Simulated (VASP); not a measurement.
# Settings for Ni: partial densities around the Fermi level

Ni, Fm-3m (no. 225), 1 atom in the cell. LDA, partial densities in energy windows; PAW potentials Ni (LDA set). VASP 6.6.1.

Wanted: states in the windows, as if all were filled within 5 %; shares of the elements in the window within 0.02.

POSCAR:
```
Ni
1.0
    0.0000000000      1.7375729330      1.7375729330
    1.7375729330      0.0000000000      1.7375729330
    1.7375729330      1.7375729330      0.0000000000
Ni
1
Direct
    0.0000000000      0.0000000000      0.0000000000
```

The series start from k mesh: 16 × 16 × 16; Cutoff ENCUT (eV): 500; Smearing SIGMA (eV): 0.05. Each series keeps the choices made before it, and each single choice may use up half of a tolerance. Times cover all steps of a run.

## k mesh

| k mesh | States in the windows, as if all were filled, largest deviation against the largest value | Shares of the elements in the window, largest deviation | Time (s) |
|---|---|---|---|
| 7 × 7 × 7 | 3.6 % | 0.000 | 8.4 |
| 11 × 11 × 11 | 1.1 % | 0.000 | 13 |
| 16 × 16 × 16 | 0.4 % | 0.000 | 28 |
| 23 × 23 × 23 (reference) | 0 % | 0.000 | 61 |

## Cutoff ENCUT (eV)

| Cutoff ENCUT (eV) | States in the windows, as if all were filled, largest deviation against the largest value | Shares of the elements in the window, largest deviation |
|---|---|---|
| 300 | 0.00021 % | 0.000 |
| 400 | 0.00021 % | 0.000 |
| 500 | 0 % | 0.000 |
| 700 (reference) | 0 % | 0.000 |

## Smearing SIGMA (eV)

| Smearing SIGMA (eV) | States in the windows, as if all were filled, largest deviation against the largest value | Shares of the elements in the window, largest deviation | Time (s) |
|---|---|---|---|
| 0.2 | 2 % | 0.000 | 8.0 |
| 0.05 | 0.87 % | 0.000 | 8.0 |
| 0.02 (reference) | 0 % | 0.000 | 7.8 |

These runs use the 11 × 11 × 11 mesh, and narrower widths need denser meshes.

## Question

The rows run from the loosest to the tightest. For each series: choose the loosest value from which every tighter one stays within half of the tolerance.

## Answer

- k mesh: 11 × 11 × 11
- Cutoff ENCUT (eV): 300
- Smearing SIGMA (eV): 0.2

## All choices together

| Input | States in the windows, as if all were filled, largest deviation against the largest value | Shares of the elements in the window, largest deviation | Time (s) |
|---|---|---|---|
| program defaults, k points 0.5 per Å apart (naive) | 2.8 % | 0.000 | 4.4 |
| chosen settings | 1.2 % | 0.000 | 8.0 |
| reference settings throughout | 0 % | 0.000 | 80 |

The tolerance is met.

Values of the reference run: States in the windows, as if all were filled: 0.8761, 2.282, 0.8444, 4.605 electrons a cell; Shares of the elements in the window: 1, 1, 1, 1.

## The input

INCAR.step1:
```
ALGO     = Normal         # electronic algorithm
EDIFF    = 1E-6           # SCF threshold, eV
ENCUT    = 300            # plane-wave cutoff, eV
GGA      = CA             # functional
ISMEAR   = 0              # smearing method
ISPIN    = 2              # spin polarisation
KPAR     = 2            
LASPH    = T              # aspherical terms in the spheres
LCHARG   = F              # write CHGCAR
LMAXMIX  = 4              # l up to which the mixer works
LREAL    = F              # projectors in reciprocal space
LWAVE    = T              # write WAVECAR
MAGMOM   = 1              # initial moments
NBANDS   = 19             # bands
NELM     = 120            # most SCF steps
PREC     = Accurate       # precision mode
SIGMA    = 0.2            # smearing width, eV
```

INCAR.step2, as INCAR.step1 but for:
```
- KPAR = 2
- LWAVE = T
+ EINT = -0.25 0.25
+ ISTART = 1
+ LPARD = T
+ LWAVE = F
+ NBMOD = -3
```

INCAR.step3, as INCAR.step2 but for:
```
- EINT = -0.25 0.25
+ EINT = -1 0
```

INCAR.step4 to INCAR.step5 change the same tag again: EINT = 0 1, -3 -1.

KPOINTS:
```
Automatic mesh
0
Gamma
  11 11 11
  0 0 0
```

Commands (each step's output is kept before the next begins):
```
cat potpaw_LDA.64/Ni/POTCAR > POTCAR
cp INCAR.step1 INCAR
mpirun -np 2 vasp_std > vasp.out
cp INCAR.step2 INCAR
mpirun -np 1 vasp_std > vasp.out
cp INCAR.step3 INCAR
mpirun -np 1 vasp_std > vasp.out
cp INCAR.step4 INCAR
mpirun -np 1 vasp_std > vasp.out
cp INCAR.step5 INCAR
mpirun -np 1 vasp_std > vasp.out
```

The naive input happens to agree within the tolerance here, in 4.4 s.

The chosen input took VASP 6.6.1 8.0 s on 2 cores (Intel Xeon Platinum 8259CL @ 2.50GHz (Skylake/Cascade Lake)), a shared host.

## An input that fails: no bands or window named, so no partial file is written

It stopped.

Changes against the starting input:
```
(step 2)
- NBMOD = -3
- EINT = -0.25 0.25
```
